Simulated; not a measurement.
The calculation used DFT PBE, scalar-relativistic, plane waves, PAW. All cells share a 420 eV cutoff and Γ-centred k meshes spaced at most about 0.3 Å⁻¹ (about 0.25 or finer for metals, 2π included). No spin polarisation.

All energies are static (0 K, no zero-point motion).

Compare these two cells of Hf₅AlN₆, each relaxed at this level.

A.

```yaml
crystal:
  lattice:
    - [3.18010, 0.00000, 0.00000]
    - [0.00000, 3.18010, 0.00000]
    - [0.00000, 0.00000, 13.47306]
  atoms:
    - { symbol: Hf, position: [0.00000, 0.00000, 0.83569] }
    - { symbol: Hf, position: [0.00000, 0.00000, 0.16431] }
    - { symbol: Hf, position: [0.50000, 0.50000, 0.32736] }
    - { symbol: Hf, position: [0.00000, 0.00000, 0.50000] }
    - { symbol: Hf, position: [0.50000, 0.50000, 0.67264] }
    - { symbol: Al, position: [0.50000, 0.50000, 0.00000] }
    - { symbol: N, position: [0.00000, 0.00000, 0.00000] }
    - { symbol: N, position: [0.50000, 0.50000, 0.14940] }
    - { symbol: N, position: [0.00000, 0.00000, 0.33416] }
    - { symbol: N, position: [0.50000, 0.50000, 0.50000] }
    - { symbol: N, position: [0.00000, 0.00000, 0.66584] }
    - { symbol: N, position: [0.50000, 0.50000, 0.85060] }
```

B.

```yaml
crystal:
  lattice:
    - [5.40305, 0.00000, 0.00000]
    - [-2.70153, 4.67918, 0.00000]
    - [0.00000, 0.00000, 5.41333]
  atoms:
    - { symbol: Hf, position: [0.66841, 0.66841, 0.50000] }
    - { symbol: Hf, position: [0.33159, 0.00000, 0.50000] }
    - { symbol: Hf, position: [0.00000, 0.33159, 0.50000] }
    - { symbol: Hf, position: [0.33333, 0.66667, 0.00000] }
    - { symbol: Hf, position: [0.66667, 0.33333, 0.00000] }
    - { symbol: Al, position: [0.00000, 0.00000, 0.00000] }
    - { symbol: N, position: [0.32341, 0.32341, 0.75585] }
    - { symbol: N, position: [0.00000, 0.67659, 0.75585] }
    - { symbol: N, position: [0.67659, 0.00000, 0.75585] }
    - { symbol: N, position: [0.32341, 0.32341, 0.24415] }
    - { symbol: N, position: [0.00000, 0.67659, 0.24415] }
    - { symbol: N, position: [0.67659, 0.00000, 0.24415] }
```

Question: Which is lower in energy, and by how much?

Answer: A is lower, by 110 meV/atom. A has Hf and Al ordered on rock salt sites, space group P4/mmm (No. 123), 11.4 Å³/atom and no gap on its mesh; B has space group P-62m (No. 189), 11.4 Å³/atom and no gap. Counting N atoms around Al and Hf (those within 1.25 times the shortest such distance or 1.15 times the sum of covalent radii, 1.27 where that leaves under three; a plus sign parts nearer from farther groups), A has Hf 6, Al 2+4 and B has Hf 6, Al 6. In A, around Hf on a site of symmetry 4mm lie 6 N at 2.21–2.29 Å, 8 Hf at 3.14–3.18 Å and 4 Al at 3.16 Å; Al is surrounded by 2 N at 2.01 Å, 4 N at 2.25 Å and 8 Hf at 3.16 Å; N on a site of symmetry 4/mmm has 2 Hf at 2.21 Å and 4 Al at 2.25 Å; 5 more sites not described. In B, around Hf on a site of symmetry m2m lie 6 N at 2.25–2.32 Å, 10 Hf at 3.10–3.25 Å and 2 Al at 3.25 Å; around Al lie 6 N at 2.19 Å and 12 Hf at 3.12–3.25 Å; around N lie 1 Al at 2.19 Å and 5 Hf at 2.25–2.32 Å; 1 more site not described. Both come from invented guesses.

These runs have no spin–orbit coupling, which can matter for Hf. Cells relaxed within their symmetry can be saddle points.
